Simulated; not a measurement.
All numbers below come from DFT PBE, scalar-relativistic, plane waves, PAW. Settings: cutoff 420 eV, Γ-centred meshes spaced at most about 0.3 Å⁻¹, and about 0.25 Å⁻¹ or finer for metals (2π included), Gaussian smearing. No spin polarisation in the final relaxations.

All energies are static (0 K, no zero-point motion).

Two forms of MgBeS₃ were relaxed alike.

A.

```
CELL_PARAMETERS angstrom
4.39210 0.00000 0.00000
0.00000 4.39210 0.00000
0.00000 0.00000 4.39210
ATOMIC_POSITIONS crystal
Mg 0.50000 0.50000 0.50000
Be 0.00000 0.00000 0.00000
S 0.50000 0.00000 0.00000
S 0.00000 0.50000 0.00000
S 0.00000 0.00000 0.50000
```

B.

```
CELL_PARAMETERS angstrom
2.85801 1.65007 3.01592
-2.85801 1.65007 3.01592
0.00000 -3.30014 3.01592
ATOMIC_POSITIONS crystal
Mg 0.00000 0.00000 0.00000
Be 0.50000 0.50000 0.50000
S 0.00000 0.50000 0.50000
S 0.50000 0.00000 0.50000
S 0.50000 0.50000 0.00000
```

Question: Which would you expect to be lower, and how large is the difference?

Answer: B is lower, by 89 meV/atom. A has the cubic perovskite type, space group Pm-3m (No. 221), 16.9 Å³/atom and no gap on its mesh; B has space group R-3m (No. 166), 17.1 Å³/atom and no gap. Counting S atoms around Be and Mg (those within 1.25 times the shortest such distance or 1.15 times the sum of covalent radii; a plus sign parts nearer from farther groups; the shortest distance is added where it exceeds 1.18 times the sum of covalent radii), A has Mg 12 from 3.1 Å, Be 6 and B has Mg 6+6, Be 6. In A, Mg has 12 S at 3.11 Å; around Be lie 6 S at 2.20 Å; around S lie 2 Be at 2.20 Å, 4 Mg at 3.11 Å and 8 S at 3.11 Å. In B, Mg is surrounded by 6 S at 2.86 Å and 6 S at 3.44 Å; Be has 6 S at 2.24 Å; around S lie 2 Be at 2.24 Å, 4 S at 2.86 Å and 2 Mg at 2.86 Å. Both come from invented guesses. A third cell relaxed alike, in P1, lies 0.67 eV/atom below the lower of the two.

A magnetic state wasn't ruled out in cells without spin, among them Pm-3m. Cells relaxed within their symmetry can be saddle points.

Run times: 3 of the runs behind this (PBE cell relaxation; inputs of 5 to 10 atoms) needed 17 s to 3.7 min of wall time each, on one thread of Arm Neoverse V2. Launch command: `dft run input.yaml --threads 1 --pin off --max-ram 2560MiB --backend cpu --events-out ev --progress --plain --runs-dir out`. The hosts were shared, so the times are rough. The program was a development build.
